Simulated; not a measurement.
# Ni3Te4 (element-swapped structure): how the settings move a single-point run

Question: which choices in the input matter for Ni3Te4 (element-swapped structure)?

Program: an electronic-structure code. Level of theory: reference: DFT PBE, plane waves, PAW, scalar-relativistic, no spin polarisation. These are calculated values, not measurements.

1 further run of the same task is left out (it didn't finish).

### 1 The system as given

The structure is monoclinic, space group C2/m (No. 12). The conventional cell has a = 12.867 Å, b = 3.850 Å, c = 6.560 Å, α = 90.00°, β = 120.61°, γ = 90.00°. Ni (site symmetry 2/m) is surrounded by 6 Te at 2.59 to 2.61 Å and 2 Ni at 2.77 Å. Ni (site symmetry m) has 6 Te at 2.59 to 2.61 Å and 1 Ni at 2.77 Å as nearest neighbours. Te (site symmetry m) has 4 Ni at 2.59 to 2.61 Å as nearest neighbours. Te (site symmetry m) is surrounded by 5 Ni at 2.59 to 2.61 Å.

Structure file:

```cif
data_structure
_symmetry_space_group_name_H-M 'C2/m'
_symmetry_Int_Tables_number 12
_cell_length_a 12.8666
_cell_length_b 3.8499
_cell_length_c 6.5598
_cell_angle_alpha 90.000
_cell_angle_beta 120.609
_cell_angle_gamma 90.000
_cell_volume 279.66
loop_
_atom_site_label
_atom_site_type_symbol
_atom_site_symmetry_multiplicity
_atom_site_Wyckoff_symbol
_atom_site_fract_x
_atom_site_fract_y
_atom_site_fract_z
_atom_site_occupancy
Ni1 Ni 2 a 0.00000 0.00000 0.00000 1
Ni2 Ni 4 i 0.75000 0.00000 0.75000 1
Te1 Te 4 i 0.87533 0.00000 0.20866 1
Te2 Te 4 i 0.87533 0.50000 0.70866 1
```

### 2 Baseline

input.yaml reads:

```yaml
crystal:
  lattice:
    - [0.0, 3.849866, 0.0]
    - [-3.091094, -1.924933, 5.642009]
    - [6.437637, -1.924933, 0.0]
  atoms:
    - { symbol: Ni, position: [0.0, 0.0, 0.0] }
    - { symbol: Ni, position: [0.0, 0.25, 0.75] }
    - { symbol: Ni, position: [0.0, 0.75, 0.25] }
    - { symbol: Te, position: [0.33333, 0.458, 0.20866] }
    - { symbol: Te, position: [0.66667, 0.542, 0.79134] }
    - { symbol: Te, position: [0.33333, 0.958, 0.70866] }
    - { symbol: Te, position: [0.66667, 0.042, 0.29134] }
  symmetry: { tolerance: 0.0003 }
kpoints:
  mp_grid: { grid: [5, 5, 5], shift: [0, 0, 0] }
magnetization:
  spin_polarized: false
scf:
  occupations: { method: fermi_dirac }
hamiltonian:
  pseudopotentials: { kind: paw }
  xc: pbe
basis:
  ecutwfc: 420
output:
  forces: true
  stress: true
  eigenvalues: true
  write_density: true
  write_potential: true
  elf: true
  volumetric_format: npy
```

Run with:

```sh
> dft run input.yaml --threads 1 --pin off --max-ram 2560MiB --backend cpu --events-out ev --progress --plain --runs-dir out
```

The log of the run, shortened:

```text
Warning: RAYON_NUM_THREADS=1 ignored (pool sized by the plan → 1); use --threads N
[...]
Pseudopotentials: kind: paw
Pseudopotential: Ni, paw, valence charge 18, recommended cutoff 420 eV (normal), Ni.paw
Pseudopotential: Te, paw, valence charge 16, recommended cutoff 420 eV (normal), Te.paw
Functional definition: PBE
[...]
Crystal: 7 atoms, lattice volume = 139.832 Å³
Basis set: ecut = 420 eV, 2747 PW (Γ), exchange–correlation on 54×90×90 points (8 copies of the dense FFT grid, shifted against one another)
Bands: 71, of which v1, the nominal top of the filled ones, is band 59 counted from 1 (58 counted from 0)
Symmetry: 4 space group operations
Space group: C2/m (ITA 12), of the structure as read, at distance tolerance 1.6e-3 Å
k-points: 39 of 125
[...]
SCF iter   1: F=—  HF=-45440.197006 eV  |F-HF|=—  |Δ(HF+E_count)|=         —  Δρ=3.84e-3  dr2=1.44e-2  ethr=1.77e-3  ⟨swp⟩=6.3  Hψ=10294  notcnv=0  defer=58
[...]
SCF iter   8: F=-45440.194149 eV  HF=-45440.194149 eV  |F-HF|=4.20e-8  |Δ(HF+E_count)|=   7.78e-8  Δρ=6.88e-6  dr2=4.64e-8  ethr=8.47e-11  ⟨swp⟩=13.9  Hψ=21787  notcnv=0
[...]
SCF converged after 8 iterations
Free energy (F): -45440.194149 eV
[...]
E sigma→0 (E₀):  -45440.115618 eV
Entropy (-TS):   -0.157062 eV (-22.437 meV/atom)
Fermi energy:    13.892668 eV
[...]
--- Forces (eV/Å), atoms counted from 1 ---
  atom   1  Ni     0.00000000     0.00000000     0.00000000
  atom   2  Ni     0.11195019    -0.00000000     0.51021532
  atom   3  Ni    -0.11195019     0.00000000    -0.51021532
  atom   4  Te     0.17056644    -0.00000000     0.60685329
  atom   5  Te    -0.17056644     0.00000000    -0.60685329
  atom   6  Te    -0.46803694     0.00000000    -0.18735730
  atom   7  Te     0.46803694    -0.00000000     0.18735730
[...]
--- Stress (GPa, compression-positive) ---
        2.124873      -0.000000       2.280826
       -0.000000       5.794158      -0.000000
        2.280822      -0.000000       4.535973
  P = ⅓ Tr σ = 4.1517 GPa (41.517 kbar)
--- Band table (eV; the first three rows and the last of 39) ---
[...]
```

Wall time 40 s (1 thread of Arm Neoverse V1, shared host); peak memory 0.56 GiB.

### 3 Changing settings: mp_grid.grid [3, 3, 3]

Changes to input.yaml since step 2:

```diff
@@ -15,3 +15,3 @@
 kpoints:
-  mp_grid: { grid: [5, 5, 5], shift: [0, 0, 0] }
+  mp_grid: { grid: [3, 3, 3], shift: [0, 0, 0] }
 magnetization:
@@ -29,5 +29 @@
   eigenvalues: true
-  write_density: true
-  write_potential: true
-  elf: true
-  volumetric_format: npy
```

Run with:

```sh
> dft run input.yaml --threads 1 --pin off --max-ram 2560MiB --backend cpu --events-out ev --progress --plain --runs-dir out
```

The log of the run:

```text
Warning: RAYON_NUM_THREADS=1 ignored (pool sized by the plan → 1); use --threads N
Engine: dft, aarch64-unknown-linux-gnu
[... 4 set-up lines as earlier in the session ...]
  parameter kappa = 0.804
  parameter beta = 0.06672455060314922
  exchange = pbe_x(kappa = kappa, mu = beta*pi^2/3)
  correlation = pbe_c(beta = beta)
Crystal: 7 atoms, lattice volume = 139.832 Å³
Basis set: ecut = 420 eV, 2747 PW (Γ), exchange–correlation on 54×90×90 points (8 copies of the dense FFT grid, shifted against one another)
Bands: 71, of which v1, the nominal top of the filled ones, is band 59 counted from 1 (58 counted from 0)
[... 2 set-up lines as earlier in the session ...]
k-points: 10 of 27
Non-local potential: Ni, projectors of the file, l = 0: 3, l = 1: 2, l = 2: 3, l = 3: 1
Non-local potential: Te, projectors of the file, l = 0: 2, l = 1: 2, l = 2: 2, l = 3: 2
PAW form: soft (Blöchl's): semilocal exchange-correlation on the pseudo side does not see the compensation charge
PAW one-centre angular grid: Ni, 590 points (default); XC on 64 Gauss nodes
PAW one-centre angular grid: Te, 590 points (default); XC on 64 Gauss nodes
Initial density: superposition of atomic densities (neutral atoms: chi_scale 0, normalization atom), corrected by the library's trained network
Initial wavefunctions: pseudopotential atomic-orbital guess
Functional: x = pbe(κ = 0.804, μ = 0.2195149727645171), c = pbe(β = 0.06672455060314922)
SCF iter   1: F=—  HF=-45440.290002 eV  |F-HF|=—  |Δ(HF+E_count)|=         —  Δρ=5.36e-3  dr2=3.45e-2  ethr=1.77e-3  ⟨swp⟩=6.9  Hψ=2725  notcnv=0  defer=12
preconditioner: auto → LDOS  [metal: Δε(μ)=0.132 eV  Ē_g=8.166 eV  σ=0.100 eV  W_gap=0.30  n_scr=46 (ndim 8)  ℏωp=23.1 eV  f_vac=0.011  D(μ)=3.51/eV (n_scr^D=20)  β→1.0]
SCF iter   2: F=—  HF=-45440.286661 eV  |F-HF|=—  |Δ(HF+E_count)|=   3.34e-3  Δρ=3.79e-3  dr2=1.19e-2  ethr=2.92e-5  ⟨swp⟩=2.0  Hψ=1412  notcnv=0  defer=20
SCF iter   3: F=—  HF=-45440.284971 eV  |F-HF|=—  |Δ(HF+E_count)|=   1.69e-3  Δρ=2.39e-3  dr2=5.29e-3  ethr=1.01e-5  ⟨swp⟩=2.2  Hψ=1225  notcnv=0  defer=20
SCF iter   4: F=—  HF=-45440.284275 eV  |F-HF|=—  |Δ(HF+E_count)|=   6.96e-4  Δρ=5.55e-4  dr2=3.59e-4  ethr=4.49e-6  ⟨swp⟩=2.0  Hψ=767  notcnv=0  defer=20
SCF iter   5: F=—  HF=-45440.284217 eV  |F-HF|=—  |Δ(HF+E_count)|=   5.79e-5  Δρ=1.37e-4  dr2=1.62e-5  ethr=3.05e-7  ⟨swp⟩=2.0  Hψ=906  notcnv=0  defer=20
SCF iter   6: F=—  HF=-45440.284219 eV  |F-HF|=—  |Δ(HF+E_count)|=   2.05e-6  Δρ=4.34e-5  dr2=2.07e-6  ethr=1.37e-8  ⟨swp⟩=2.0  Hψ=1129  notcnv=0  defer=20
SCF iter   7: F=—  HF=-45440.284219 eV  |F-HF|=—  |Δ(HF+E_count)|=   8.81e-8  Δρ=3.51e-5  dr2=1.40e-6  ethr=1.75e-9  ⟨swp⟩=2.0  Hψ=878  notcnv=0  defer=20
SCF iter   8: F=—  HF=-45440.284219 eV  |F-HF|=—  |Δ(HF+E_count)|=   6.20e-8  Δρ=1.14e-5  dr2=1.38e-7  ethr=1.18e-9  ⟨swp⟩=1.0  Hψ=686  notcnv=0  defer=20
SCF iter   9: F=-45440.284219 eV  HF=-45440.284219 eV  |F-HF|=9.68e-10  |Δ(HF+E_count)|=   7.20e-9  Δρ=1.86e-6  dr2=2.59e-9  ethr=8.47e-11  ⟨swp⟩=10.5  Hψ=3297  notcnv=0
SCF 1 converged in 9 iterations: F = -45440.284219 eV  dr2 = 2.59e-9
SCF converged after 9 iterations
Free energy (F): -45440.284219 eV
Harris-Foulkes:  -45440.284219 eV  (|F-HF|=9.68e-10)
Internal energy: -45440.162743 eV  (E = F + TS)
E sigma→0 (E₀):  -45440.223481 eV
Entropy (-TS):   -0.121476 eV (-17.354 meV/atom)
Fermi energy:    13.916634 eV
--- Per-component energies (eV) ---
  E_band       = -1855.523798
  E_kinetic    = 1582.136384
  E_local      = -17806.422718  (includes V_loc(G=0)·N_el)
  E_nonlocal   = 683.958364
  E_hartree    = 8780.052556
  E_xc         = -753.723212
  E_vxc        = -747.800595  (∫ρ·V_xc dr)
  E_paw        = -23556.209047  (= ΣΔE_a)
  E_vpaw       = -3127.496607  (= ΣTr[D̂ρ^β])
  E_aug_tail   = 0.000862  (compensation charges beyond the density's cutoff)
  E_ewald      = -14369.955933
  E_smearing   = -0.121476  (= −TS)
  E_closure    = -0.000000  (closes the sum)
  Σ components = -45440.284219   (vs F -45440.284219, Δ=0.00e0)
--- Forces (eV/Å), atoms counted from 1 ---
  atom   1  Ni     0.00000000     0.00000000     0.00000000
  atom   2  Ni     0.19349254    -0.00000000     0.45806546
  atom   3  Ni    -0.19349254     0.00000000    -0.45806546
  atom   4  Te     0.05793300    -0.00000000     0.57288041
  atom   5  Te    -0.05793300     0.00000000    -0.57288041
  atom   6  Te    -0.44473177     0.00000000    -0.08355711
  atom   7  Te     0.44473177    -0.00000000     0.08355711
  max |Σ_I F_I| component: 5.55e-17 eV/Å
--- Stress (GPa, compression-positive) ---
        2.171480      -0.000000       1.990513
       -0.000000       5.517527      -0.000000
        1.990513      -0.000000       4.903090
  P = ⅓ Tr σ = 4.1974 GPa (41.974 kbar)
--- Band table (eV; the first three rows and the last of 10) ---
  k-point 0: bands = ["-89.4528", "-89.4528", "-89.4006", "-49.9011", "-49.9001", "-49.8934", "-49.8841", "-49.8839", "-49.8351", "-49.8338", "-49.8303", "-49.7619", "-23.6138", "-23.6115", "-23.6056", "-23.6049", "-23.6019", "-23.6015", "-23.5917", "-23.5907", "-23.5858", "-23.5855", "-23.5792", "-23.5789", "-23.5763", "-23.5739", "-23.5693", "-23.5635", "-23.5598", "-23.5582", "-23.5525", "-23.5481", "-0.2578", "2.2302", "2.2585", "2.6930", "6.7423", "7.1365", "7.7451", "9.8428", "9.9259", "10.2610", "10.5750", "10.7876", "10.9226", "11.3802", "11.6171", "11.6632", "11.7789", "11.8559", "11.9982", "12.0927", "12.1079", "12.8404", "12.9669", "13.4076", "13.7659", "13.8054", "14.0528", "14.6323", "15.2909", "15.3687", "15.4293", "17.2129", "17.3633", "17.4873", "19.0569", "19.4344", "19.7862", "19.8636", "20.1105"]
  k-point 1: bands = ["-89.4528", "-89.4528", "-89.4006", "-49.9013", "-49.8999", "-49.8934", "-49.8841", "-49.8840", "-49.8352", "-49.8337", "-49.8303", "-49.7619", "-23.6148", "-23.6123", "-23.6045", "-23.6039", "-23.6018", "-23.6004", "-23.5909", "-23.5896", "-23.5867", "-23.5853", "-23.5813", "-23.5786", "-23.5755", "-23.5740", "-23.5692", "-23.5645", "-23.5623", "-23.5559", "-23.5542", "-23.5470", "0.1731", "1.3379", "2.2769", "2.4934", "7.6595", "7.7968", "8.7224", "9.8353", "9.9660", "10.2285", "10.4007", "10.7298", "10.7620", "10.8110", "11.3284", "11.6050", "11.7105", "11.8314", "11.9496", "12.0564", "12.3816", "12.6470", "12.7388", "12.9037", "13.4656", "13.4909", "13.9681", "14.2619", "14.4787", "15.1685", "15.4131", "16.8517", "18.0299", "18.0827", "19.2686", "20.0280", "20.4173", "20.5290", "21.0285"]
  k-point 2: bands = ["-89.4528", "-89.4528", "-89.4006", "-49.9013", "-49.8999", "-49.8934", "-49.8841", "-49.8840", "-49.8352", "-49.8337", "-49.8303", "-49.7619", "-23.6141", "-23.6115", "-23.6058", "-23.6051", "-23.6013", "-23.5998", "-23.5908", "-23.5900", "-23.5870", "-23.5850", "-23.5826", "-23.5790", "-23.5752", "-23.5735", "-23.5689", "-23.5636", "-23.5598", "-23.5583", "-23.5528", "-23.5486", "0.1686", "1.3782", "2.2439", "2.4694", "7.4589", "8.1889", "8.6629", "9.8194", "9.8684", "10.3996", "10.5035", "10.8049", "10.8511", "11.1296", "11.2399", "11.2827", "11.4936", "11.7782", "12.0123", "12.0535", "12.1668", "12.3232", "12.5540", "12.7762", "13.2743", "13.4875", "13.9884", "14.5509", "14.9513", "15.3623", "15.5734", "17.2159", "17.8192", "18.4451", "19.3630", "19.7972", "19.9375", "20.0730", "21.0628"]
  k-point 9: bands = ["-89.4528", "-89.4528", "-89.4006", "-49.9014", "-49.8997", "-49.8934", "-49.8844", "-49.8843", "-49.8352", "-49.8337", "-49.8306", "-49.7619", "-23.6169", "-23.6088", "-23.6073", "-23.6001", "-23.5989", "-23.5966", "-23.5935", "-23.5921", "-23.5870", "-23.5862", "-23.5805", "-23.5799", "-23.5755", "-23.5740", "-23.5659", "-23.5636", "-23.5582", "-23.5539", "-23.5526", "-23.5489", "1.4448", "1.6148", "2.3275", "2.3632", "7.2401", "8.5520", "8.6329", "9.0593", "9.1893", "9.8588", "10.0499", "10.2786", "10.6041", "10.7640", "11.1069", "11.1859", "11.8082", "11.8098", "11.9101", "11.9427", "11.9756", "12.2953", "12.5826", "12.6725", "12.6992", "12.9318", "13.1172", "13.4071", "13.5077", "14.4133", "14.6771", "15.9545", "18.8969", "19.3592", "20.2630", "20.8310", "21.2612", "21.4131", "21.6359"]
```

Wall time 8.2 s (1 thread of Arm Neoverse V1, shared host); peak memory 0.43 GiB.

Changing the k-point mesh moves the energy by -12.9 meV/atom, and the largest force goes from 0.63 to 0.58 eV/Å. Sampling errors of the energy have no fixed sign. These settings are too coarse to quote as the system's properties.

### 4 Changing settings: xc lda

Changes to input.yaml since step 2:

```diff
@@ -22,3 +22,3 @@
   pseudopotentials: { kind: paw }
-  xc: pbe
+  xc: lda
 basis:
@@ -29,5 +29 @@
   eigenvalues: true
-  write_density: true
-  write_potential: true
-  elf: true
-  volumetric_format: npy
```

Run with:

```sh
> dft run input.yaml --threads 1 --pin off --max-ram 2560MiB --backend cpu --events-out ev --progress --plain --runs-dir out
```

The log of the run, shortened:

```text
Warning: RAYON_NUM_THREADS=1 ignored (pool sized by the plan → 1); use --threads N
[...]
[... 3 set-up lines as earlier in the session ...]
Functional definition: SPW92
[...]
Crystal: 7 atoms, lattice volume = 139.832 Å³
Basis set: ecut = 420 eV, 2747 PW (Γ)
Bands: 71, of which v1, the nominal top of the filled ones, is band 59 counted from 1 (58 counted from 0)
[... 2 set-up lines as earlier in the session ...]
k-points: 39 of 125
[...]
SCF iter   1: F=—  HF=-44630.491304 eV  |F-HF|=—  |Δ(HF+E_count)|=         —  Δρ=1.20e-2  dr2=9.44e-2  ethr=1.77e-3  ⟨swp⟩=6.3  Hψ=10308  notcnv=0  defer=56
[...]
SCF iter   9: F=-44630.469667 eV  HF=-44630.469667 eV  |F-HF|=1.56e-9  |Δ(HF+E_count)|=   2.29e-8  Δρ=3.39e-6  dr2=3.55e-9  ethr=8.47e-11  ⟨swp⟩=10.5  Hψ=12940  notcnv=0
[...]
SCF converged after 9 iterations
Free energy (F): -44630.469667 eV
[...]
E sigma→0 (E₀):  -44630.391377 eV
Entropy (-TS):   -0.156579 eV (-22.368 meV/atom)
Fermi energy:    13.515832 eV
[...]
--- Forces (eV/Å), atoms counted from 1 ---
  atom   1  Ni     0.00000000     0.00000000     0.00000000
  atom   2  Ni     0.17771508    -0.00000000     0.46485646
  atom   3  Ni    -0.17771508     0.00000000    -0.46485646
  atom   4  Te    -0.13729444    -0.00000000     0.54956596
  atom   5  Te     0.13729444     0.00000000    -0.54956596
  atom   6  Te    -0.48811508    -0.00000000     0.02397917
  atom   7  Te     0.48811508     0.00000000    -0.02397917
[...]
--- Stress (GPa, compression-positive) ---
       -5.508732      -0.000000       2.173322
       -0.000000      -1.870235       0.000000
        2.173323       0.000000      -3.083439
  P = ⅓ Tr σ = -3.4875 GPa (-34.875 kbar)
--- Band table (eV; the first three rows and the last of 39) ---
[...]
```

Run time: 29 s. Hardware: 1 thread of Arm Neoverse V1, shared host; peak memory 0.56 GiB.

After a change of functional the difference of the totals has no physical meaning; the pressure goes from 4.2 to -3.5 GPa and the largest force goes from 0.63 to 0.57 eV/Å. At this fixed cell a lower pressure means that this functional prefers a smaller volume than the reference.

### 5 A run with other settings

Changes to input.yaml since step 2:

```diff
@@ -20,2 +20,3 @@
   occupations: { method: fermi_dirac }
+  max_iter: 1
 hamiltonian:
@@ -29,5 +30 @@
   eigenvalues: true
-  write_density: true
-  write_potential: true
-  elf: true
-  volumetric_format: npy
```

Run with:

```sh
> dft run input.yaml --threads 1 --pin off --max-ram 2560MiB --backend cpu --events-out ev --progress --plain --runs-dir out
```

The log of the run:

```text
Warning: RAYON_NUM_THREADS=1 ignored (pool sized by the plan → 1); use --threads N
[... 9 set-up lines as earlier in the session ...]
Crystal: 7 atoms, lattice volume = 139.832 Å³
Basis set: ecut = 420 eV, 2747 PW (Γ), exchange–correlation on 54×90×90 points (8 copies of the dense FFT grid, shifted against one another)
Bands: 71, of which v1, the nominal top of the filled ones, is band 59 counted from 1 (58 counted from 0)
[... 2 set-up lines as earlier in the session ...]
k-points: 39 of 125
[... 8 set-up lines as earlier in the session ...]
SCF iter   1: F=—  HF=-45440.196039 eV  |F-HF|=—  |Δ(HF+E_count)|=         —  Δρ=3.82e-3  dr2=1.43e-2  ethr=1.77e-3  ⟨swp⟩=7.8  Hψ=27981  notcnv=0
preconditioner: auto → LDOS  [metal: Δε(μ)=0.013 eV  Ē_g=8.173 eV  σ=0.100 eV  W_gap=0.03  n_scr=46 (ndim 8)  ℏωp=23.1 eV  f_vac=0.011  D(μ)=4.76/eV (n_scr^D=38)  β→1.0]
Error: did not converge after 1 iterations: dr2 = 1.43e-2 (threshold 1.00e-7), under the density mixer `msr1`, which `scf.mixing.algorithm: auto` chose by the deck's other keys (type `scf.mixing.algorithm: msr1` to keep it); raise `scf.max_iter`, which need not help a stalled SCF, or adjust the mixing (`scf.mixing`) or, under a smearing, its width (`scf.occupations.width`, in either direction: another width is another result); this SCF holds its density and magnetisation to the symmetry operations that it keeps, and cannot end on a state that breaks one of them: if the state sought breaks one, re-run with `crystal.symmetry.detect: false`, without `crystal.symmetry.time_reversal: true`, on a non-collinear deck whose state breaks time reversal, with `crystal.symmetry.time_reversal: false` beside it (there exact exchange or a DFT+U term alone can polarise the run; a magnetic state wants starting moments), where the deck allows it (that run may end on another state, and need not converge either); this run sums exchange and correlation on more points than the dense box has (`basis.xc_grid`), where a deck that converges on the dense box may not converge: try another level (where the key is left out runs that use forces, runs that use the stress, dielectric runs by a finite field, finite-displacement phonons, runs of phonons.displacement_patterns under a GGA or a meta-GGA, phonons by method: dfpt, dielectric runs by the response, runs on support functions, runs on PAW files under a meta-GGA or a hybrid on one, runs at kind: all_electron or under a hybrid on a GGA, runs under a text's formulas of a gradient, and runs on PAW files that evaluate rPW86 or Becke's exchange or LYP's correlation can take a finer level, which can go by the root key accuracy; a number is taken as typed), or, where it is served, `1`, the dense box, on which forces and the stress change with where the atoms sit on the grid; a lower level also moves a field's Born charges, by the response (dielectric, § Limitations, in the input reference) or by a finite field; under a meta-GGA, try another mixer (`scf.mixing.algorithm: anderson` or `broyden`); mind that the stability of the state on which such a run converges can go unchecked at the default of `scf.lower_state_search`; see `basis.xc_grid`, Limitations — the other mixer that `auto` picks from is left to try (`scf.mixing.algorithm: broyden`); it can need more iterations, either can converge an SCF that the other leaves open, and the two can end on different states; the input reference at `scf.mixing.algorithm` says more, and from which start to try it
```

It took 14 s on 1 thread of Arm Neoverse V1, shared host; peak memory 0.54 GiB.

Convergence of the two runs. The quantity is the density residual dr2, in eV.

| cycle | this run | the reference |
| --- | --- | --- |
| 1 | 0.0143 | 0.0144 |
| 2 | - | 0.00625 |
| 3 | - | 0.00182 |
| 4 | - | 1.0e-4 |
| 5 | - | 5.1e-6 |
| 6 | - | 5.5e-6 |
| 7 | - | 1.0e-6 |
| 8 | - | 4.6e-8 |

### 6 Diagnosis

After 1 cycle the loop was ended unconverged. The density residual dr2 stood at 0.0143 eV (threshold 1.0e-7). Its numbers are not properties of the system.

Look at the input: scf.max_iter is 1. The cap on SCF cycles is too low for this system: the loop was cut off before the input and output densities agreed.

What to do: delete scf.max_iter (the default then holds).

### 7 All runs together

| run | ending | energy change | pressure (GPa) | gap (eV) | force (eV/Å) | cycles | time |
| --- | --- | --- | --- | --- | --- | --- | --- |
| reference | converged | 0 | 4.2 | 0.00 | 0.63 | 8 | 40 s |
| 1: mp_grid.grid [3, 3, 3] | converged | -12.9 meV/atom | 4.2 | 0.00 | 0.58 | 9 | 8.2 s |
| 2: xc lda | converged | not comparable | -3.5 | 0.00 | 0.57 | 9 | 29 s |
| 3: max_iter 1 | not converged | - | - | - | - | 1 | 14 s |

Times don't compare one to one where runs were asked for different outputs or read a saved state (see the inputs); cycles may leave out searches for a lower state.

Residual by cycle in the longest SCF loop of each run; runs are numbered as in the table. The quantity is the density residual dr2, in eV.

| cycle | reference | run 1 | run 2 | run 3 |
| --- | --- | --- | --- | --- |
| 1 | 0.0144 | 0.0345 | 0.0944 | 0.0143 |
| 2 | 0.00625 | 0.0119 | 0.0922 | - |
| 3 | 0.00182 | 0.00529 | 0.0311 | - |
| 4 | 1.0e-4 | 3.6e-4 | 0.0087 | - |
| 5 | 5.1e-6 | 1.6e-5 | 8.0e-4 | - |
| 6 | 5.5e-6 | 2.1e-6 | 1.8e-5 | - |
| 7 | 1.0e-6 | 1.4e-6 | 1.9e-6 | - |
| 8 | 4.6e-8 | 1.4e-7 | 1.8e-7 | - |
| 9 | - | 2.6e-9 | 3.5e-9 | - |

**Reading.** «mp_grid.grid [3, 3, 3]» moves the energy by -12.9 meV/atom. Of the variants the dearest is «xc lda» (29 s), the cheapest «mp_grid.grid [3, 3, 3]» (8.2 s), on a shared host. The reference has no spin polarisation; with Ni present, a magnetic state may lie lower. 1 of the 3 altered inputs did not end normally.

The reference has limits of its own: its mesh is coarse for a cell with so small a gap or none; the structure is made up and not relaxed.
